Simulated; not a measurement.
Relaxing Li₃Bi

All numbers below come from an electronic-structure code, DFT PBE, scalar-relativistic, plane waves, PAW.

The start puts Li₃Bi on the A15 structure type (Pm-3n, No. 223), with Bi in place of Si, Li in place of Cr, at a guessed volume.

The final relaxation ran on this input, with the default PAW datasets:

```yaml
crystal:
  lattice:
    - [5.3441624886, 0.0, 0.0]
    - [0.0, 5.3441624886, 0.0]
    - [0.0, 0.0, 5.3441624886]
  atoms:
    - { symbol: Li, position: [0.0, 0.5, 0.25] }
    - { symbol: Li, position: [0.0, 0.5, 0.75] }
    - { symbol: Li, position: [0.25, 0.0, 0.5] }
    - { symbol: Li, position: [0.75, 0.0, 0.5] }
    - { symbol: Li, position: [0.5, 0.75, 0.0] }
    - { symbol: Li, position: [0.5, 0.25, 0.0] }
    - { symbol: Bi, position: [0.0, 0.0, 0.0] }
    - { symbol: Bi, position: [0.5, 0.5, 0.5] }
basis:
  ecutwfc: 420
kpoints:
  mp_grid: { grid: [8, 8, 8] }
hamiltonian:
  xc: pbe
scf:
  occupations: { method: gaussian, width: 0.02 }
output:
  forces: true
  stress: true
  eigenvalues: true
  write_density: true
  write_potential: true
  elf: true
  volumetric_format: npy
relax:
  adjacent_minimum: "off"
  f_tol: 0.01
  max_steps: 80
  cell: { stress_tol: 0.05 }
```

Launched as:

```bash
dft run input.yaml --threads 1 --pin off --max-ram 2560MiB --backend cpu --events-out ev --progress --plain --runs-dir out
```

Time: 25 s on 1 thread of Intel(R) Xeon(R) 6975P-C (Granite Rapids), with other jobs on the host, peak memory 0.52 GiB.

The program printed at the end:

```
SCF converged after 5 iterations
Free energy (F): -26025.426065 eV
Harris-Foulkes:  -26025.426065 eV  (|F-HF|=2.26e-10)
Internal energy: -26025.426065 eV  (E = F + TS)
E sigma→0 (E₀):  -26025.426065 eV
Fermi energy:    5.877314 eV
--- Per-component energies (eV) ---
  E_band       = -784.109628
  E_kinetic    = 739.407968
  E_local      = -4154.225874  (includes V_loc(G=0)·N_el)
  E_nonlocal   = 915.659647
  E_hartree    = 1368.150847
  E_xc         = -365.722905
  E_vxc        = -370.651445  (∫ρ·V_xc dr)
  E_paw        = -21454.652585  (= ΣΔE_a)
  E_vpaw       = -650.600814  (= ΣTr[D̂ρ^β])
  E_aug_tail   = -0.000892  (compensation charges beyond the density's cutoff)
  E_ewald      = -3074.042270
  E_smearing   =  0.000000  (= −TS)
  E_closure    = 0.000000  (closes the sum)
  Σ components = -26025.426065   (vs F -26025.426065, Δ=0.00e0)
--- Forces (eV/Å), atoms counted from 1 ---
  atom   1  Li     0.00000000     0.00000000     0.00000000
  atom   2  Li     0.00000000     0.00000000     0.00000000
  atom   3  Li     0.00000000     0.00000000     0.00000000
  atom   4  Li     0.00000000     0.00000000     0.00000000
  atom   5  Li     0.00000000     0.00000000     0.00000000
  atom   6  Li     0.00000000     0.00000000     0.00000000
  atom   7  Bi     0.00000000     0.00000000     0.00000000
  atom   8  Bi     0.00000000     0.00000000     0.00000000
  max |Σ_I F_I| component: 5.06e-17 eV/Å
--- Stress (GPa, compression-positive) ---
       -0.003981       0.000000       0.000000
        0.000000      -0.003981       0.000000
        0.000000       0.000000      -0.003981
  P = ⅓ Tr σ = -0.0040 GPa (-0.040 kbar)
--- Relaxed structure (3 steps of the walk, 3 accepted, 1 SCFs on fresh bases) ---
  F+E_penalty+E_count = -26025.42606485 eV   max|allowed force component| = 4.109e-17 eV/Å   (the final SCF, on the basis selected at the relaxed cell)
  cell:  # Å, volume = 154.8760 Å³
    - [5.370253, 0.000000, 0.000000]
    - [0.000000, 5.370253, 0.000000]
    - [0.000000, 0.000000, 5.370253]
  atoms:
    - { symbol: Li, position: [0.000000, 0.5, 0.25] }
    - { symbol: Li, position: [0.000000, 0.5, 0.75] }
    - { symbol: Li, position: [0.25, 0.000000, 0.5] }
    - { symbol: Li, position: [0.75, 0.000000, 0.5] }
    - { symbol: Li, position: [0.5, 0.75, 0.000000] }
    - { symbol: Li, position: [0.5, 0.25, 0.000000] }
    - { symbol: Bi, position: [0.000000, 0.000000, 0.000000] }
    - { symbol: Bi, position: [0.5, 0.5, 0.5] }
```

Absolute energies hang on the potentials; compare differences alone.

The result has space group Pm-3n (No. 223). Li is coordinated by 2 Li at 2.69 Å, 4 Bi at 3.00 Å and 8 Li at 3.29 Å; Bi is coordinated by 12 Li at 3.00 Å.

Against the elements it lies at -0.526 eV/atom. Formation energies are uncorrected and refer to the elements' standard structures at the same level.

Spin–orbit coupling is left out.

A structure relaxed within its symmetry needn't be a true minimum.